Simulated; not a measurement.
Structure search: one Si candidate

The calculation used DFT PBE, scalar-relativistic, plane waves, PAW. Cutoff 420 eV, Gaussian smearing, Γ-centred meshes. Cell and atoms relax first on a coarse mesh and then on a converged one. In between, the cell is made exact in the group found at 0.06 Å. The steps can't lower the symmetry of their start. No spin polarisation.

The cell of Si is invented: 4-connected net of one element (P6_3/mmc, No. 194). Its size is a rough estimate.

```yaml
crystal:
  lattice:
    - [6.58250, 0.00000, 0.00000]
    - [-3.29125, 5.70061, 0.00000]
    - [0.00000, 0.00000, 3.75501]
  atoms:
    - { symbol: Si, position: [0.88326, 0.44163, 0.25000] }
    - { symbol: Si, position: [0.44163, 0.88326, 0.75000] }
    - { symbol: Si, position: [0.44163, 0.55837, 0.75000] }
    - { symbol: Si, position: [0.11674, 0.55837, 0.75000] }
    - { symbol: Si, position: [0.55837, 0.44163, 0.25000] }
    - { symbol: Si, position: [0.55837, 0.11674, 0.25000] }
```

Energies count from the standard state of Si at the same level.

Question: What does it relax into?

Answer: The symmetry stays P6_3/mmc (No. 194). The volume per atom grows by 15.8 %, from 23.5 to 27.2 Å³. The shortest distance goes from 2.14 Å (Si–Si) to 2.33 Å (Si–Si). The energy falls by about 0.29 eV/atom (the start's value is from the coarse mesh). Conventional cell: a = 6.941 Å, c = 3.912 Å. Around Si lie 4 Si at 2.33–2.37 Å.

```cif
data_structure
_symmetry_space_group_name_H-M 'P 1'
_symmetry_Int_Tables_number 1
_cell_length_a 6.9405
_cell_length_b 6.9405
_cell_length_c 3.9117
_cell_angle_alpha 90.000
_cell_angle_beta 90.000
_cell_angle_gamma 120.000
_cell_volume 163.19
loop_
_atom_site_label
_atom_site_type_symbol
_atom_site_fract_x
_atom_site_fract_y
_atom_site_fract_z
_atom_site_occupancy
Si1 Si 0.89408 0.44704 0.25000 1
Si2 Si 0.44704 0.89408 0.75000 1
Si3 Si 0.44704 0.55296 0.75000 1
Si4 Si 0.10592 0.55296 0.75000 1
Si5 Si 0.55296 0.44704 0.25000 1
Si6 Si 0.55296 0.10592 0.25000 1
```

Question: How does it come out in energy, and is it a metal?

Answer:

| Item | Value |
| --- | --- |
| Energy over the standard state | +0.327 eV/atom |
| Gap on the 6×6×10 mesh of the 6-atom cell | 0.14 eV |

So it is a metastable form at best.

The last run used Gaussian smearing of 0.10 eV. Kohn–Sham gaps at this level usually fall short of measured ones. Small gaps are read on the mesh alone, and bands can cross between its points. A structure relaxed within its symmetry needn't be a true minimum. In all, the 3 runs took 48 s on 1 thread of Arm Neoverse V1, on a shared host.
